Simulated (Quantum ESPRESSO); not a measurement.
TiMo:

```xyz
2
Lattice="3.1649 0.0000 0.0000 0.0000 3.1649 0.0000 0.0000 0.0000 3.1649" Properties=species:S:1:pos:R:3 pbc="T T T"
Ti    1.5825    1.5825    1.5825
Mo    0.0000    0.0000    0.0000
```

The cell was built by a generator and needn't be a form met in nature.

- Program: Quantum ESPRESSO 7.5
- Task: phonons
- Functional: PBE
- Potentials or basis: SSSP 1.3 efficiency PBE
- Cutoff: 816 eV
- Density cutoff: 5987 eV
- k mesh: 7 × 7 × 7
- Occupations: cold, width 0.2 eV
- Spin: no spin polarisation
- Mixing beta: 0.5
- Most SCF iterations: 120
- SCF threshold: 4e-10 Ry

Problem. Which optical modes does the crystal have at the zone centre, and which show in infrared and Raman spectra?

Solution. The optical modes are T1u. Infrared active: T1u. None is Raman active.

Optical modes at Γ, degenerate ones joined:
```csv
cm⁻¹,components,symmetry,active in
237,3,T1u,IR
```

Caveat: the mesh is thin for the phonons of a metal.

Cost: the PBE phonon run behind this needed 3.1 min (wall time) on one thread of Arm Neoverse V1. The host was shared with other jobs, which can slow a run.
